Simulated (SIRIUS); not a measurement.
Set up this calculation in SIRIUS 7.10.0, as the native input.

```yaml
Task: single point
Functional: AM05
Potentials_or_basis: PseudoDojo 0.4.1 PBE standard (scalar relativistic)
Cutoff: 1152 eV
Density_cutoff: 4606 eV
k_mesh: 6 × 6 × 7
Occupations: fermi-dirac, width 0.05 eV
Spin: no spin polarisation
Libxc_names: "[\"XC_GGA_X_AM05\", \"XC_GGA_C_AM05\"]"
Energy_tol: 1e-08 Ha
Density_tol: 1e-06
Mixer: anderson
Mixing_beta: 0.7
Max_scf: 100
Radial_cutoff_for_the_potentials'_integrals: 6.5 bohr
```

ZrO:

```
Zr O
1.0
     1.82664   -2.91885    0.00000
     1.82664    2.91885    0.00000
     0.00000    0.00000    2.61994
Zr O
1 1
Direct
  0.00000 0.00000 0.00000
  0.50000 0.50000 0.00000
```

The cell was built by a generator and needn't be a form met in nature.

These files were run (other wordings do the same):

sirius.json

```json
{
  "control": {
    "processing_unit": "cpu",
    "verbosity": 2,
    "num_bands_to_print": 16,
    "print_forces": true,
    "print_stress": true
  },
  "parameters": {
    "electronic_structure_method": "pseudopotential",
    "xc_functionals": ["XC_GGA_X_AM05", "XC_GGA_C_AM05"],
    "gk_cutoff": 9.2,
    "pw_cutoff": 18.4,
    "ngridk": [6, 6, 7],
    "shiftk": [0, 0, 0],
    "smearing": "fermi_dirac",
    "smearing_width": 0.0018374661,
    "num_bands": 16,
    "num_mag_dims": 0,
    "num_dft_iter": 100,
    "energy_tol": 1e-08,
    "density_tol": 1e-06
  },
  "iterative_solver": {
    "type": "davidson",
    "min_tolerance": 1e-09,
    "tolerance_scale": [0.1, 0.25]
  },
  "mixer": {
    "type": "anderson",
    "beta": 0.7,
    "max_history": 8
  },
  "settings": {
    "tol_ne": 1e-10,
    "pseudo_grid_cutoff": 6.5
  },
  "unit_cell": {
    "lattice_vectors": [
      [3.451849063725, -5.515825719364, 0.0],
      [3.451849063725, 5.515825719364, 0.0],
      [0.0, 0.0, 4.950965982698]
    ],
    "atom_coordinate_units": "lattice",
    "atom_types": ["Zr", "O"],
    "atom_files": {
      "O": "O.json",
      "Zr": "Zr.json"
    },
    "atoms": {
      "Zr": [
        [0.0, 0.0, 0.0]
      ],
      "O": [
        [0.5, 0.5, 0.0]
      ]
    }
  }
}
```

Potentials or basis: PseudoDojo 0.4.1 PBE standard (scalar relativistic).

Command:

```bash
$ upf_to_json O.upf
$ upf_to_json Zr.upf
$ OMP_NUM_THREADS=1 sirius.scf --input=sirius.json --output=out.json --task=0
```

Results of the run:

The pressure is 60.2 GPa and the band gap on the k mesh is none (metal or under the smearing width).

Caveat: the pressure on the cell as given is tens of GPa; the potentials were made for another functional, which shifts forces and pressure.

Wall time 52 s on 1 thread of Arm Neoverse V1 (shared host), peak memory 0.39 GiB.
